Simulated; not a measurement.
The elements of this relaxed trial crystal are hidden behind letters.

```
lattice vectors (Å)
   6.6244    0.0000    0.0000
   0.0000    6.6244    0.0000
   0.0000    0.0000    6.6244
fractional positions
X 0.1735 0.8265 0.8265
X 0.1735 0.1735 0.1735
X 0.8265 0.1735 0.8265
X 0.8265 0.8265 0.1735
Z 0.0000 0.5000 0.0000
Z 0.5000 0.0000 0.0000
Z 0.0000 0.0000 0.5000
Q 0.0000 0.0000 0.0000
```

Level of theory: DFT PBE, scalar-relativistic, plane waves, PAW. The final run on the 8-atom cell used 420 eV, a Γ-centred 4×4×4 mesh, 0.02 eV smearing and no spin polarisation.

- Space group: P-43m (No. 215)
- Conventional cell: a = 6.624 Å
- Volume per atom: 36.34 Å³
- Density: 3.77 g/cm³
- Energy over the elements: −0.467 eV/atom
- Gap on the 4×4×4 mesh of the 8-atom cell: 1.21 eV

Energies are uncorrected and count from the elements' standard states at the same level.

Q: X is a d-block element of period 4, Z is a p-block element of period 5 and Q is a p-block element of period 2. Which elements are they?

A: X = Zn, Z = Te, Q = O, so the formula is Zn4Te3O. Density times volume gives a mean mass of 3.77 × 36.34/1.6605 = 82.5 u per atom, and this set has 82.5 u. Zn is surrounded by 1 O at 1.99 Å and 3 Te at 2.71 Å; Te is surrounded by 4 Zn at 2.71 Å and 2 O at 3.31 Å; around O lie 4 Zn at 1.99 Å and 6 Te at 3.31 Å. Other sets within the hints have nearly the same mass, so mass alone doesn't settle it; this one was computed.

Spin–orbit coupling, which can matter for Te, is left out. Kohn–Sham gaps at this level usually fall short of measured ones. The missing spin–orbit coupling can work the other way here. Symmetry constrained the relaxation, so the result can be a saddle point. Another cell of the same search, in Pm, lies 124 meV/atom lower, so this cell isn't the stable form at this level.

Cost: 3 of the runs behind this (PBE cell relaxation; inputs of 8 atoms) needed 28 s to 3.7 min of wall time each, on one thread of Intel Xeon 6975P-C (Granite Rapids). Launch command: `dft run input.yaml --threads 1 --pin off --max-ram 2560MiB --backend cpu --events-out ev --progress --plain --runs-dir out`. The hosts were shared, and the program was a development build.
